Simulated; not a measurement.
The calculation used an electronic-structure code, DFT PBE, scalar-relativistic, plane waves, PAW. All cells share a 420 eV cutoff and Γ-centred k meshes spaced about 0.3 Å⁻¹ or finer (0.25 for metals, 2π included). No spin polarisation in the final relaxations.

All energies are static (0 K, no zero-point motion). All come from trial cells, and lower structures may exist.

**Question.** Which of these relaxed structures of ZrNb2B4 is the lowest in energy?
1.

```cif
data_structure
_symmetry_space_group_name_H-M 'R3m:H'
_symmetry_Int_Tables_number 160
_cell_length_a 3.1379
_cell_length_b 3.1379
_cell_length_c 27.7511
_cell_angle_alpha 90.000
_cell_angle_beta 90.000
_cell_angle_gamma 120.000
_cell_volume 236.64
loop_
_atom_site_label
_atom_site_type_symbol
_atom_site_symmetry_multiplicity
_atom_site_Wyckoff_symbol
_atom_site_fract_x
_atom_site_fract_y
_atom_site_fract_z
_atom_site_occupancy
Zr1 Zr 3 a 0.00000 0.00000 0.12164 1
Nb1 Nb 3 a 0.66667 0.33333 0.33222 1
Nb2 Nb 3 a 0.66667 0.33333 0.21612 1
B1 B 3 a 0.33333 0.66667 0.05964 1
B2 B 3 a 0.66667 0.33333 0.05905 1
B3 B 3 a 0.00000 0.00000 0.27269 1
B4 B 3 a 0.33333 0.66667 0.27197 1
```

2.

```cif
data_structure
_symmetry_space_group_name_H-M 'R-3m:H'
_symmetry_Int_Tables_number 166
_cell_length_a 3.1228
_cell_length_b 3.1228
_cell_length_c 27.9125
_cell_angle_alpha 90.000
_cell_angle_beta 90.000
_cell_angle_gamma 120.000
_cell_volume 235.73
loop_
_atom_site_label
_atom_site_type_symbol
_atom_site_symmetry_multiplicity
_atom_site_Wyckoff_symbol
_atom_site_fract_x
_atom_site_fract_y
_atom_site_fract_z
_atom_site_occupancy
Zr1 Zr 3 a 0.00000 0.00000 0.00000 1
Nb1 Nb 6 c 0.00000 0.00000 0.87800 1
B1 B 6 c 0.33333 0.66667 0.93605 1
B2 B 6 c 0.66667 0.33333 0.93496 1
```

3.

```cif
data_structure
_symmetry_space_group_name_H-M 'Imm2'
_symmetry_Int_Tables_number 44
_cell_length_a 3.1653
_cell_length_b 3.3808
_cell_length_c 14.4254
_cell_angle_alpha 90.000
_cell_angle_beta 90.000
_cell_angle_gamma 90.000
_cell_volume 154.37
loop_
_atom_site_label
_atom_site_type_symbol
_atom_site_symmetry_multiplicity
_atom_site_Wyckoff_symbol
_atom_site_fract_x
_atom_site_fract_y
_atom_site_fract_z
_atom_site_occupancy
Zr1 Zr 2 a 0.50000 0.50000 0.31339 1
Nb1 Nb 2 a 0.00000 0.00000 0.17925 1
Nb2 Nb 2 b 0.50000 0.00000 0.00065 1
B1 B 2 b 0.00000 0.50000 0.06378 1
B2 B 2 b 0.50000 0.00000 0.43809 1
B3 B 2 a 0.00000 0.00000 0.37520 1
B4 B 2 a 0.50000 0.50000 0.12964 1
```

4.

```cif
data_structure
_symmetry_space_group_name_H-M 'Immm'
_symmetry_Int_Tables_number 71
_cell_length_a 3.1776
_cell_length_b 3.3868
_cell_length_c 14.2465
_cell_angle_alpha 90.000
_cell_angle_beta 90.000
_cell_angle_gamma 90.000
_cell_volume 153.32
loop_
_atom_site_label
_atom_site_type_symbol
_atom_site_symmetry_multiplicity
_atom_site_Wyckoff_symbol
_atom_site_fract_x
_atom_site_fract_y
_atom_site_fract_z
_atom_site_occupancy
Zr1 Zr 2 b 0.50000 0.00000 0.00000 1
Nb1 Nb 4 i 0.00000 0.00000 0.81385 1
B1 B 4 j 0.50000 0.00000 0.56569 1
B2 B 4 i 0.00000 0.00000 0.63387 1
```

**Answer.** 4. It has space group Immm (No. 71); the next, 3, with space group Imm2 (No. 44), lies 68 meV/atom higher. Counting B atoms around Nb and Zr (those within 1.25 times the shortest such distance or 1.15 times the sum of covalent radii, 1.27 where that leaves under three; a plus sign parts nearer from farther groups; a slash parts the counts of unlike sites), the lowest has Zr 12, Nb 7 and the next has Zr 7, Nb 6+1/12. The lowest and the next both hold B–B chains.

With atoms moved at random, Immm and Imm2 came back. Without a clear test, and held by symmetry: R-3m and R3m. Some types were kept out of the candidates beforehand, so the set may lack a known form.

Run times: 8 of the runs behind this (PBE cell relaxation; inputs of 7 atoms) took 21 s to 6.4 min of wall time each (median 92 s), on one thread of Intel Xeon Platinum 8488C (Sapphire Rapids). Launch command: `dft run input.yaml --threads 1 --pin off --max-ram 2560MiB --backend cpu --events-out ev --progress --plain --runs-dir out`. The hosts were shared with other jobs. The program was a development build.
